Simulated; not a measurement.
Level: PBE, collinear spin; 420 eV; 6×6×6 Γ-centred mesh; fermi-dirac occupations (width 0.0172 eV); the program, fixed geometry.

Computed maps in the lattice plane spanned by b (left to right, 5.17 Å, 16 points from zero) and c (bottom to top, 5.17 Å, 16 points from zero), 60° apart, at height 0.250 along a. The fields are smooth PAW ones with compensation charges, not the true ones near nuclei.

Valence density. Digits on a logarithmic scale: 0 up to 0.03 e/Å³, each further digit a factor of 1.6, 9 from 1.3 e/Å³ up:
```
6655433334556677
6676542224567667
6678753223578766
5678864212468876
5556764211246765
4445554211124555
4444443211112344
4565432211111223
5799753222222223
5999995323444323
5999999534566543
4799999744578754
4599999954568865
4469999964457775
5445799754456666
5544455544455666
```

ELF. Ten even steps from '0' (0.04) to '9' (1.00):
```
2366200002663222
2389840004898322
2399994004999932
2389998101899983
3369999400499996
3236898400048986
0000244100001442
0010000000000000
1355310001441000
1577751004898400
1587785104999940
0377577302899982
0057777500699996
3015787510368986
3200355300233333
2330011100332222
```

Question: The cell is Yb2H6Ru. Which atoms lie within 0.2 Å of this plane, and where (fractions of b and c)?

Answer: Yb at (0.25, 0.25), H at (0.78, 0.22), H at (0.78, 0.78), H at (0.22, 0.78). The whole cell:
```
CELL_PARAMETERS angstrom
0.00000 3.65755 3.65755
3.65755 0.00000 3.65755
3.65755 3.65755 0.00000
ATOMIC_POSITIONS crystal
Ru 0.00000 0.00000 0.00000
Yb 0.25000 0.25000 0.25000
Yb 0.75000 0.75000 0.75000
H 0.77700 0.22300 0.22300
H 0.22300 0.77700 0.22300
H 0.22300 0.77700 0.77700
H 0.77700 0.22300 0.77700
H 0.22300 0.22300 0.77700
H 0.77700 0.77700 0.22300
```

The state carries no moments; the state need not be the lowest.

Origin: a known structure type with other elements, at an estimated volume, so it need not be a known compound. Caveats: f levels without a U or exact exchange are poorly placed.

Timing: the run behind this (9 atoms in its input) needed 56 s on 2 threads (processor not recorded). The program was a development build.
